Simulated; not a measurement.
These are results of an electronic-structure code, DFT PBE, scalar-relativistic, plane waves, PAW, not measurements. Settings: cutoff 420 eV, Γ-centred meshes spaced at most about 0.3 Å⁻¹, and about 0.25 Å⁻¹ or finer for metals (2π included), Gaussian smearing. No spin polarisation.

The zero of energy is the elements' standard structures at the same level (N₂ as a molecule); no fitted shifts are applied.

Temperature and zero-point effects are left out. The comparison covers the computed candidates alone. Kohn–Sham gaps at this level usually fall short of measured ones.

A search for Mg₂GeN₂ gave 5 distinct relaxed structures. Coordination counts N atoms around Ge and Mg (those within 1.25 times the shortest such distance or 1.15 times the sum of covalent radii, 1.27 where that leaves under three). Cells relaxed within their symmetry can be saddle points.

**Question.** Which structure of Mg₂GeN₂ came out lowest?

**Answer.** The one with space group R3m (No. 160), reached from: random cell. It has a = 3.132 Å, c = 22.934 Å, 13.0 Å³/atom, a gap of 0.58 eV on the mesh. Mg on its first site is surrounded by 3 N at 2.07 Å; Mg on its second site has 3 N at 2.13 Å and 3 N at 2.62 Å; around Ge lie 3 N at 2.04 Å; N on its first site has 6 Mg at 2.07–2.13 Å; 1 more site not described. Its energy over the elements is −0.351 eV/atom. A negative formation energy is needed for stability but isn't enough: competing phases decide. An observed structure of this formula, if there is one, may be missing.

```
CELL_PARAMETERS angstrom
1.56587 0.90406 7.64457
-1.56587 0.90406 7.64457
0.00000 -1.80811 7.64457
ATOMIC_POSITIONS crystal
Mg 0.62759 0.62759 0.62759
Mg 0.20179 0.20179 0.20179
Ge 0.41099 0.41099 0.41099
N 0.91719 0.91719 0.91719
N 0.78565 0.78565 0.78565
```

**Question.** How much higher is the Immm structure with 11.9 Å³/atom and coordination Mg 4, Ge 4 (reached from: a cell proposed by chemical analogy)?

**Answer.** 193 meV/atom. Its gap on the mesh is 0.17 eV.

**Question.** How much higher is the I4/mmm structure with 12.0 Å³/atom and coordination Mg 5, Ge 2 (reached from: a cell proposed by chemical analogy)?

**Answer.** 60 meV/atom. It has no gap on its mesh.

Some structure types and database cells were kept out of the candidates from the start, so a known form may be missing.
